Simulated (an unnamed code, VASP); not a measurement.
# Si31C31N (N_C-V_Si): VASP beside the unnamed code

Wanted: the spread between two codes on one cell, functional and k mesh. The cell is taken from a series of runs on this material, whose earlier steps may have relaxed, scaled, displaced or heated it; both programs get it as it stands.

Method: plane waves, with VASP 6.6.1 beside it; HSE06, in the unnamed code.

**1. The starting structure**

The cell holds 63 atoms: 31 Si, 31 C and 1 N. Cell: a = 8.759 Å, b = 8.759 Å, c = 8.759 Å, α = 90.0°, β = 90.0°, γ = 90.0°. It derives from SiC (SiC (F-43m)). Nearest the centre at fractional (0.438, 0.438, 0.438): N63 at 1.24 Å, Si8 at 2.35 Å, Si11 at 2.36 Å, Si18 at 2.36 Å, C45 at 2.55 Å, C52 at 2.55 Å, C55 at 2.56 Å, C36 at 3.20 Å. The cell carries charge −1.

**2. The unnamed code: single point, HSE06**

The unnamed code runs on its default PAW (the set named soft_2) files.

A single point takes one fixed geometry, so differences don't come from the geometry; what else differs is listed under the comparison.

File input.yaml:

```yaml
crystal:
  lattice:
    - [8.7594545, 0.0, 0.0]
    - [0.0, 0.0, -8.7594545]
    - [0.0, 8.7594545, 0.0]
  atoms:
    - { symbol: Si, position: [0.0005102925, 1.37374e-05, -0.00083150924] }
    - { symbol: Si, position: [0.00014868689, 0.25004796991, 0.24920233427] }
    - { symbol: Si, position: [0.2502527372, -0.00037827887, 0.24924655753] }
    - { symbol: Si, position: [0.25025871561, 0.25007513497, -0.00122929259] }
    - { symbol: C, position: [0.12457517779, 0.12423492059, 0.37390671735] }
    - { symbol: C, position: [0.1245666446, 0.37474078739, 0.12336567334] }
    - { symbol: C, position: [0.37506643155, 0.12424258231, 0.12340410888] }
    - { symbol: "N", position: [0.3560870464, 0.35562241396, 0.35477400358] }
    - { symbol: Si, position: [0.00094515162, 0.0005171866, 0.49918963681] }
    - { symbol: Si, position: [0.0009951955, 0.25084287769, 0.7483660654] }
    - { symbol: Si, position: [0.25100027537, 0.00047381585, 0.74838493904] }
    - { symbol: Si, position: [0.25176801288, 0.25151959537, 0.49313874242] }
    - { symbol: C, position: [0.12550702042, 0.12517458715, 0.87371443199] }
    - { symbol: C, position: [0.12818033796, 0.37520133472, 0.62155861724] }
    - { symbol: C, position: [0.37553583135, 0.12777746154, 0.62158712662] }
    - { symbol: C, position: [0.37532921681, 0.37493648033, 0.87451022667] }
    - { symbol: Si, position: [0.00093872601, 0.50004076625, -0.00033957707] }
    - { symbol: Si, position: [0.00097898049, 0.74922773528, 0.24999898645] }
    - { symbol: Si, position: [0.25174519732, 0.49396454253, 0.25067136402] }
    - { symbol: Si, position: [0.25100107047, 0.74922165673, -0.00036059344] }
    - { symbol: C, position: [0.1281716687, 0.62241668695, 0.37436267861] }
    - { symbol: C, position: [0.12550813688, 0.87456755098, 0.12433111135] }
    - { symbol: C, position: [0.37554331611, 0.62241218195, 0.12695166422] }
    - { symbol: C, position: [0.37532001937, 0.8753326831, 0.37410085333] }
    - { symbol: Si, position: [0.00066884197, 0.50019382399, 0.49935837287] }
    - { symbol: Si, position: [0.0015966031, 0.75032800804, 0.74947640822] }
    - { symbol: Si, position: [0.25349816726, 0.50066809303, 0.74733081811] }
    - { symbol: Si, position: [0.25347619451, 0.74819260324, 0.49985005943] }
    - { symbol: C, position: [0.12540395293, 0.62470526731, 0.87517257193] }
    - { symbol: C, position: [0.12539973206, 0.87602765517, 0.62387503576] }
    - { symbol: C, position: [0.36547414519, 0.63760129221, 0.6367606885] }
    - { symbol: C, position: [0.37628500489, 0.87662576841, 0.87580040249] }
    - { symbol: Si, position: [0.50053682845, 0.00052131087, -0.0003408068] }
    - { symbol: Si, position: [0.49450972726, 0.251492505, 0.25066318446] }
    - { symbol: Si, position: [0.74939614364, 0.00046450505, 0.24996861712] }
    - { symbol: Si, position: [0.74940959413, 0.25082615205, -0.00039373964] }
    - { symbol: C, position: [0.62279039147, 0.12777772847, 0.37434900974] }
    - { symbol: C, position: [0.62279461806, 0.3751771799, 0.12694276283] }
    - { symbol: C, position: [0.87489828978, 0.12516729296, 0.12431099823] }
    - { symbol: C, position: [0.87574533919, 0.37492138946, 0.37406991579] }
    - { symbol: Si, position: [0.50072227153, 0.00015651823, 0.49935121447] }
    - { symbol: Si, position: [0.50112906256, 0.25330424348, 0.74723338926] }
    - { symbol: Si, position: [0.75047827125, 0.00111256592, 0.74945355134] }
    - { symbol: Si, position: [0.74836506038, 0.25330793169, 0.49976414542] }
    - { symbol: C, position: [0.62503254436, 0.12511153726, 0.8751280693] }
    - { symbol: C, position: [0.63778411742, 0.36527375792, 0.63652480389] }
    - { symbol: C, position: [0.87631329021, 0.12512281087, 0.62386587291] }
    - { symbol: C, position: [0.8769409574, 0.37594470905, 0.87574817025] }
    - { symbol: Si, position: [0.50073537094, 0.50018719054, -0.00067050563] }
    - { symbol: Si, position: [0.50114365745, 0.74808812834, 0.25245786598] }
    - { symbol: Si, position: [0.74838011376, 0.5006169343, 0.25243926587] }
    - { symbol: Si, position: [0.75047536966, 0.7502993821, 0.00026728642] }
    - { symbol: C, position: [0.63781248738, 0.63737782981, 0.36440327127] }
    - { symbol: C, position: [0.62503098108, 0.87598791359, 0.12424482414] }
    - { symbol: C, position: [0.87632552645, 0.62471946387, 0.12427088682] }
    - { symbol: C, position: [0.87694030708, 0.87660136663, 0.37509656894] }
    - { symbol: Si, position: [0.50063632202, 0.74968542449, 0.74884730481] }
    - { symbol: Si, position: [0.74987209863, 0.50017507155, 0.74875919099] }
    - { symbol: Si, position: [0.74987519595, 0.74959475796, 0.49934043035] }
    - { symbol: C, position: [0.62623673811, 0.62585187952, 0.87518590819] }
    - { symbol: C, position: [0.62623746516, 0.87601326516, 0.62500879318] }
    - { symbol: C, position: [0.87641150334, 0.62589225851, 0.62505297123] }
    - { symbol: C, position: [0.87572723106, 0.87542135531, 0.87457262761] }
  host:
    repeats: [2, 2, 2]
    atoms:
      - { symbol: Si, position: [0.0, 0.0, 0.0] }
      - { symbol: Si, position: [0.0, 0.5, 0.5] }
      # ... 6 more atoms of the perfect host
total_charge: -1
basis:
  ecutwfc: 420
  xc_grid: 2
hamiltonian:
  xc: hse06
kpoints:
  mp_grid: { grid: [1, 1, 1] }
magnetization:
  spin_polarized: true
  initial_magnetization: 2
  spin_locking: { lock_magnetization: hard }
scf:
  occupations: { method: fermi_dirac, width: 0.01 }
  max_iter: 60
  n_extra_bands: 16
  lower_state_search: "off"
output:
  forces: true
checkpoint:
  read: "../exc.ground.qm1_M2.run"
  write: "../exc0_qm1_M2.ground.lm0.25.run"
  compress: false
  write_wavefunctions: false
  write_every: 100000
```

On the command line:

```bash
$ dft run input.yaml --threads 4 --pin off --max-ram 11304MiB --backend cpu --events-out ev --progress --plain --runs-dir out
```

Numbers of over 12 decimals in the logs are rounded to 6 here.

The program printed:

```text
Warning: at least one further symmetry operation maps every atom of the structure, as the run holds it, onto an atom to within 3.92e-5 (fractional), and is not used: no operation is sought that the atoms, as the run holds them, miss by more than 2.00e-5, twice crystal.symmetry.tolerance (1.0e-5). The run uses 1 unitary operations. The run imposes no operation that its atoms and lattice do not hold. Figures that only  [...]
Warning: the band count 144 (scf.n_extra_bands) hosts the net moment |M| = 2.0000 μB (N_el = 254) but caps the reachable moment at 2·n_bands − N_el = 34.0000 μB, below the 191 bands that the automatic rule leaves for it — a moment growing past the seed, or the majority channel's smearing tail, pins there with fewer empty majority states than that count leaves; raise or omit scf.n_extra_bands unless the cap is intended
Warning: checkpoint.read: the run can stay near the saved state's solution: 63 site(s) moved relative to the saved geometry (max |Δs| = 1.149e-3 fractional); the SCF starts from the saved state under `checkpoint.density_extrapolation: transplant`, in force with no word given; its orbitals are not used off its sites. A run without `checkpoint.read` takes nothing of the state. A lower free energy from it at the same positions (and U, V and field ramp, if any), with starting moments typed, shows a solution that this start missed, and an equal or higher one rules none out (checkpoint.read, Limitations, in the input reference)
scf.n_extra_bands = 16 over 128 filled bands (N_el = 254.0): the run solves 144 bands
exact exchange: scf.exx.singularity resolves to wigner_seitz, which cuts the screened interaction at the faces of the exchange supercell's Wigner-Seitz cell, so that each pair interacts once, at the shortest of its separations (the periodic images that this leaves out come, for a point-like exchange hole, to about 0.026 eV on a filled level). The cut falls within the interaction's reach, and what an exchange supercel [...]
Engine: dft, aarch64-unknown-linux-gnu
Pseudopotentials: kind: paw
Pseudopotential: Si, paw, valence charge 4, recommended cutoff 420 eV (normal), Si.paw
Pseudopotential: C, paw, valence charge 4, recommended cutoff 420 eV (normal), C.paw
Pseudopotential: N, paw, valence charge 5, recommended cutoff 420 eV (normal), N.paw
Functional definition: HSE06
  parameter a = 0.25
  parameter omega = 0.11/bohr
  exchange = pbe_x - a*pbe_x_sr(omega) + a*exact_x_sr(omega)
  correlation = pbe_c
Crystal: 63 atoms, lattice volume = 672.096 Å³
Basis set: ecut = 420 eV, 13205 PW (Γ), exchange–correlation on 120×120×120 points (8 copies of the dense FFT grid, shifted against one another)
Bands: 144, of which v1, the nominal top of the filled ones, is band 127 counted from 1 (126 counted from 0)
Symmetry: 1 space group operations
Space group: P1 (ITA 1), of the structure as read, at distance tolerance 8.8e-5 Å
Magnetic group: BNS 1.1 (UNI 1), of the structure as read, at distance tolerance 8.8e-5 Å
k-points: 1
Non-local potential: Si, projectors of the file, l = 0: 2, l = 1: 2, l = 2: 2
Non-local potential: C, projectors of the file, l = 0: 2, l = 1: 2, l = 2: 1
Non-local potential: N, projectors of the file, l = 0: 2, l = 1: 2, l = 2: 1
PAW form: soft (Blöchl's): semilocal exchange-correlation on the pseudo side does not see the compensation charge
PAW frozen core: Si, regenerated for the run's functional, and the local potential with it (the file was generated under x = pbe(κ = 0.804, μ = 0.219515), c = pbe(β = 0.066725))
[...]
Free energy (F): -27887.883486 eV
Frozen-core exchange: fock
Harris-Foulkes:  -27887.883486 eV  (|F-HF|=1.16e-9)
Internal energy: -27887.883486 eV  (E = F + TS)
E sigma→0 (E₀):  -27887.883486 eV
Fermi energy:    9.912780 (↑ 9.767401, ↓ 9.918541) eV
--- Per-component energies (eV) ---
  E_band       = 494.840452
  E_kinetic    = 4340.028441
  E_local      = -3693.378554  (includes V_loc(G=0)·N_el)
  E_nonlocal   = 1606.808013
  E_hartree    = 1158.122055
  E_xc         = -2705.258351
  E_vxc        = -2799.094831  (∫ρ·V_xc dr)
  E_exx        = -484.711388  (= α·E_x^exact, valence–valence)
  E_paw        = -19255.818966  (= ΣΔE_a)
  E_vpaw       = -306.345132  (= ΣTr[D̂ρ^β])
  E_aug_tail   = 0.000465  (compensation charges beyond the density's cutoff)
  E_ewald      = -8851.286679
  E_core_change = -2.388519  (= ΣΔE_core)
  E_smearing   = -0.000000  (= −TS)
  E_closure    = -0.000003  (closes the sum)
  E_deformation_potential = -17.411692  (in the stress; not in F)
  Σ components = -27887.883486   (vs F -27887.883486, Δ=0.00e0)
--- Forces (eV/Å), atoms counted from 1 ---
  atom   1  Si    -0.02919932     0.03087583    -0.03137065
  atom   2  Si    -0.04459411    -0.05326520     0.05233634
  atom   3  Si     0.00582152    -0.05476665    -0.01437953
  atom   4  Si     0.00462358     0.01587750     0.05299982
  atom   5  C      0.00183657    -0.00979280     0.00118892
  atom   6  C      0.00182017     0.00177368     0.00925484
  atom   7  C     -0.00739979    -0.00312123     0.00294877
  atom   8  N      0.05977988     0.09073646    -0.08846138
  atom   9  Si    -0.02054959     0.03876100    -0.03344910
  atom  10  Si     0.00537307    -0.01446791     0.05676506
  atom  11  Si     0.00229431    -0.01337137    -0.06798145
  atom  12  Si    -0.04405667     0.10456023     0.09871085
  atom  13  C      0.00805627    -0.00958014    -0.00606152
  atom  14  C      0.03177427    -0.01514875    -0.03429955
  atom  15  C      0.03415472    -0.02262625    -0.02804506
  atom  16  C      0.03528844    -0.05577976    -0.04422024
  atom  17  Si    -0.01817841     0.03308274    -0.03783898
  atom  18  Si     0.00880770    -0.05628960     0.01620720
  atom  19  Si    -0.04170071    -0.09831511    -0.10854526
  atom  20  Si     0.00239862     0.06830294     0.01569181
  atom  21  C      0.03074306     0.03443046     0.01723357
  atom  22  C      0.00723294     0.00666127     0.01010335
  atom  23  C      0.03292875     0.02664537     0.02030767
  atom  24  C      0.03592765     0.04428971     0.05167022
[...]
atom  56  C     -0.05510161    -0.03602393     0.05706339
  atom  57  Si     0.16315913     0.08889201    -0.08784697
  atom  58  Si     0.13163404     0.08609739    -0.19960472
  atom  59  Si     0.13254258     0.19727074    -0.08700094
  atom  60  C     -0.04195787    -0.03831589     0.03446728
  atom  61  C     -0.04251744    -0.03339031     0.03677017
  atom  62  C     -0.03322965    -0.04166351     0.04207923
  atom  63  C     -0.00779367    -0.01161405     0.01213796
  max |Σ_I F_I| component: 1.77e-5 eV/Å
--- Band table (eV) ---
  k-point 0 ↑: bands = [... 123 lower, 8.0793, 8.0802, 8.4109, 8.7920, 8.7935, 10.7363]
  k-point 0 ↓: bands = [... 123 lower, 8.2116, 8.2375, 9.0943, 10.7436, 10.7704, 10.7872]
  guard bands above this table: 15 of the run's 144 bands. The solve was not asked for them (output.publish_guard_bands: true or output.eigenvalues: true publishes all)
```

Wall time 89 s (4 threads of Arm Neoverse V1, shared host); peak memory 1.5 GiB.

(Part 1 of 2 ends here.)

[Lines on the potential files, build, host, timing and source positions are cut from VASP's logs without a mark.]

[Logs are printed without paths, hosts, clocks, repeated set-up lines and the standing remarks that a program may print on its own settings, such as how far it seeks lower states.]

[Hosts, paths, dates, database ids (printed as entryN), source tags and the programs' standing remarks are cut or masked in the printed files.]

[VASP runs that did not converge can be left out without a line of their own.]
